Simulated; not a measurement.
The elements of this relaxed trial crystal are hidden behind letters.

```
lattice vectors (Å)
   4.0424    0.0000    0.0000
   0.0000    4.0424    0.0000
   0.0000    0.0000    5.7663
fractional positions
X 0.0000 0.0000 0.0000
Z 0.5000 0.5000 0.5000
Q 0.0000 0.5000 0.7292
Q 0.5000 0.0000 0.2708
```

Method: DFT PBE, scalar-relativistic, plane waves, PAW. Cutoff 420 eV, Γ-centred 8×8×6 mesh (4-atom cell), Gaussian smearing of 0.02 eV, no spin polarisation.

- Space group: P-4m2 (No. 115)
- Conventional cell: a = 4.042 Å, c = 5.766 Å
- Volume per atom: 23.56 Å³
- Density: 4.34 g/cm³
- Energy over the elements: −0.313 eV/atom
- Gap on the 8×8×6 mesh of the 4-atom cell: 0.76 eV

Energies are uncorrected and count from the elements' standard states at the same level.

**Question.** X is a p-block element of period 5, Z is a p-block element of period 4 and Q is a p-block element of period 3. Which elements are they?

**Answer.** X = In, Z = Ga, Q = P, so the formula is InGaP2. Density times volume gives a mean mass of 4.34 × 23.56/1.6605 = 61.6 u per atom, and this set has 61.6 u. In is surrounded by 4 P at 2.55 Å; Ga is surrounded by 4 P at 2.41 Å; P is surrounded by 2 Ga at 2.41 Å and 2 In at 2.55 Å. Other sets within the hints have nearly the same mass, so mass alone doesn't settle it; this one was computed.

Kohn–Sham gaps at this level usually fall short of measured ones. A later test with randomly moved atoms came back to the same energy, though modes that don't fit the test's cell weren't probed.

Wall times with 4 atoms in the input, where recorded: PBE single point, 3.1 s; PBE cell relaxation, 26 s. They ran on one thread of Arm Neoverse V2. Launch command: `dft run input.yaml --threads 1 --pin off --max-ram 3072MiB --backend cpu --events-out ev --progress --plain --runs-dir out`. This isn't a like-for-like benchmark. The hosts were shared, so the times are rough. The program was a development build.
